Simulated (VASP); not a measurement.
**A VASP 6.6.1 single-point calculation on MgSe**

INCAR

```
LREAL = .FALSE.
LCHARG = .FALSE.
NBANDS = 8
ISIF = 2
ISMEAR = -1
NSW = 0
LASPH = .TRUE.
GGA = PE
LWAVE = .FALSE.
PREC = Accurate
NELM = 58
SIGMA = 0.02
EDIFF = 1E-7
NELECT = 8.02
IBRION = -1
ENCUT = 520
```

KPOINTS

```
KPOINTS created by Atomic Simulation Environment
0
Monkhorst-Pack
8 8 8
0 0 0
```

POSCAR

```
Mg Se
 1.0000000000000000
     0.0000000000000000    3.0330123159000002    3.0330123159000002
     3.0330123159000002    0.0000000000000000    3.0330123159000002
     3.0330123159000002    3.0330123159000002    0.0000000000000000
 Mg  Se
   1   1
Cartesian
  0.0000000000000000  0.0000000000000000  0.0000000000000000
  1.5165061579500001  1.5165061579500001  1.5165061579500001
```

The recommended PBE PAW datasets give the neutral cell 8 valence electrons.

Command

```
mpirun -np 1 vasp_std
```

Problem. How does this run end, and what does it give?

Solution. It converged. Results: pressure -1.0 GPa.

OSZICAR

```
N       E                     dE             d eps       ncg     rms          rms(c)
DAV:   1     0.263997739786E+02    0.26400E+02   -0.33406E+03   960   0.772E+02
DAV:   2    -0.641367911483E+01   -0.32813E+02   -0.31758E+02  1272   0.977E+01
DAV:   3    -0.781523369698E+01   -0.14016E+01   -0.14016E+01  1104   0.286E+01
DAV:   4    -0.782215196733E+01   -0.69183E-02   -0.69183E-02  1552   0.243E+00
DAV:   5    -0.782215575153E+01   -0.37842E-05   -0.37839E-05  1152   0.522E-02    0.298E+00
DAV:   6    -0.747519509120E+01    0.34696E+00   -0.88493E-01   984   0.415E+00    0.182E+00
DAV:   7    -0.744059411472E+01    0.34601E-01   -0.27068E-01  1184   0.248E+00    0.992E-01
DAV:   8    -0.744571132811E+01   -0.51172E-02   -0.12708E-02  1008   0.844E-01    0.287E-01
DAV:   9    -0.744562671403E+01    0.84614E-04   -0.23261E-04  1624   0.103E-01    0.183E-01
DAV:  10    -0.744582227670E+01   -0.19556E-03   -0.67190E-04   984   0.144E-01    0.326E-02
DAV:  11    -0.744582200862E+01    0.26808E-06   -0.86903E-05  1096   0.435E-02    0.260E-02
DAV:  12    -0.744582441403E+01   -0.24054E-05   -0.14674E-05  1120   0.205E-02    0.848E-03
DAV:  13    -0.744582415800E+01    0.25603E-06   -0.58327E-07  1328   0.435E-03    0.243E-03
DAV:  14    -0.744582411989E+01    0.38119E-07   -0.17207E-07   840   0.211E-03
   1 F= -.74458241E+01 E0= -.74456619E+01  d E =-.324539E-03
```

The cell is charged and sits in a uniform background. The shifted mesh misses Γ, so a band edge there is missed.

On sound settings PBE gives a gap of 2.39 eV on its mesh and a pressure of -1.5 GPa for the intended cell.

Time and hardware: the VASP run behind this (2 atoms in its input) took 18 s of wall time on one MPI rank of Intel Xeon Platinum 8488C. The host was shared with other jobs.
